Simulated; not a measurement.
This input for AuCu3-type LaPb3 was spoiled on purpose:

```yaml
crystal:
  lattice:
    - [3.98277091, 0.0, 0.0]
    - [0.0, 3.98277091, 0.0]
    - [0.0, 0.0, 3.98277091]
  atoms:
    - { symbol: La, position: [0.0, 0.0, 0.0] }
    - { symbol: Pb, position: [0.0, 0.5, 0.5] }
    - { symbol: Pb, position: [0.5, 0.5, 0.0] }
    - { symbol: Pb, position: [0.5, 0.0, 0.5] }
basis:
  ecutwfc: 420
  ecutrho_ratio: 4
kpoints:
  mp_grid: { grid: [8, 8, 8] }
hamiltonian:
  xc: pbe
scf:
  occupations: { method: gaussian, width: 0.05 }
  max_iter: 60
output:
  forces: true
  stress: true
```

Launched as:
```sh
dft run input.yaml --threads 4 --pin off --max-ram 7168MiB --backend cpu --events-out ev --progress --plain --runs-dir out
```

What the program printed:

SCF trace (energy estimate counted from the last row):
```
iteration  ΔE (eV)  density residual (eV)
        1   -0.013                4.98e-2
        2   -0.005                1.75e-2
        3  6.6e-05                9.02e-5
        4  1.0e-06                6.34e-6
        5    0.000                4.28e-7
        6    0.000                6.54e-9
```

```
SCF 1 converged in 6 iterations: F = -41955.969604 eV  dr2 = 6.54e-9
SCF converged after 6 iterations
Free energy (F): -41955.969604 eV
E sigma→0 (E₀):  -41955.969417 eV
Entropy (-TS):   -0.000374 eV (-0.094 meV/atom)
Fermi energy:    25.443856 eV
--- Forces (eV/Å), atoms counted from 1 ---
  atom   1  La     0.00000000     0.00000000     0.00000000
  atom   2  Pb     0.00000000     0.00000000     0.00000000
  atom   3  Pb     0.00000000     0.00000000     0.00000000
  atom   4  Pb     0.00000000     0.00000000     0.00000000
--- Stress (GPa, compression-positive) ---
      153.218844       0.000000       0.000000
        0.000000     153.218844       0.000000
        0.000000       0.000000     153.218844
  P = ⅓ Tr σ = 153.2188 GPa (1532.188 kbar)
```

Question: What is wrong with it?

Answer: A lattice far too small. Against the sound input: crystal.lattice: [[3.98277091, 0.0, 0.0], [0.0, 3.98277091, 0.0], [0.0, 0.0, 3.98277091]] (the cap on iterations is only a precaution).

The run converged all the same; its pressure of 153 GPa shows the fault against the sound run's. Its energy lies 3785 meV/atom from the sound one. Cost: 1.1 s on 4 threads of Intel(R) Xeon(R) Platinum 8488C (Sapphire Rapids), on a shared host, peak memory 0.47 GiB. The run before the change (PBE, 420 eV, 8×8×8 mesh) gave:

| run | P (GPa) | gap on the mesh (eV) | cell moment (μB) | largest force component (eV/Å) |
| --- | --- | --- | --- | --- |
| sound | 0.0 | metal | – | 0.000 |
| spoiled | 153.2 | metal | – | 0.000 |

The start was a prototype's sites filled with these elements; the Crystallography Open Database holds the compound in this structure.
